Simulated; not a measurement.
Computed with DFT PBE, scalar-relativistic, plane waves, PAW. The final run on the 6-atom cell used 420 eV, a Γ-centred 10×10×10 mesh, 0.10 eV smearing and collinear spin.

Formation energies are uncorrected and count from the elements' standard states at the same level.

**Question.** Suggest a trial structure for a tetragonal metal that holds Nb and 2 more elements, with a formation energy near −1.78 eV/atom, about 26 Å³ per atom and a net moment near 0.6 μB per atom, in a cell of 6 atoms.

**Answer.** La₂NbF₃, space group I4/mmm (No. 139). La has 2 F at 2.35 Å, 2 F at 2.89 Å and 2 Nb at 2.89 Å; Nb has 4 La at 2.89 Å; around F on a site of symmetry -4m2 lie 2 La at 2.35 Å; around F on a site of symmetry 4/mmm lie 4 La at 2.89 Å.

```yaml
crystal:
  lattice:
    - [-2.88624, 2.88624, 4.69204]
    - [2.88624, -2.88624, 4.69204]
    - [2.88624, 2.88624, -4.69204]
  atoms:
    - { symbol: La, position: [0.50000, 0.00000, 0.50000] }
    - { symbol: La, position: [0.00000, 0.50000, 0.50000] }
    - { symbol: Nb, position: [0.50000, 0.50000, 0.00000] }
    - { symbol: F, position: [0.75000, 0.25000, 0.50000] }
    - { symbol: F, position: [0.25000, 0.75000, 0.50000] }
    - { symbol: F, position: [0.00000, 0.00000, 0.00000] }
```

The volume per atom is 26.06 Å³ and the density is 4.54 g/cm³. The formation energy is −1.78 eV/atom, the gap on the 10×10×10 mesh of the 6-atom cell is 0 eV (a metal) and the net moment per atom is 0.57 μB. The moment by site is Nb 1.8 μB.

The structure comes from a generated guess, relaxed at this level; another structure or a mixture of phases may lie lower. The answer needn't be unique; the calculation gave this one.

Another magnetic order may lie lower. A structure relaxed within its symmetry needn't be a true minimum. Another cell of La2NbF3 relaxed alike, in P6/mmm, lies 66 meV/atom lower, so this cell isn't the stable form at this level. Site moments count only spheres around the atoms; the net moment includes the space between them.

Wall times with 6 atoms in the input, where recorded: PBE single point, 17 s; PBE cell relaxation (3 runs), 2.2 to 11 min each. They ran on one thread of Arm Neoverse V1. Launch command: `dft run input.yaml --threads 1 --pin off --max-ram 2560MiB --backend cpu --events-out ev --progress --plain --runs-dir out`. This isn't a like-for-like benchmark. The hosts were shared with other jobs. The program was a development build.
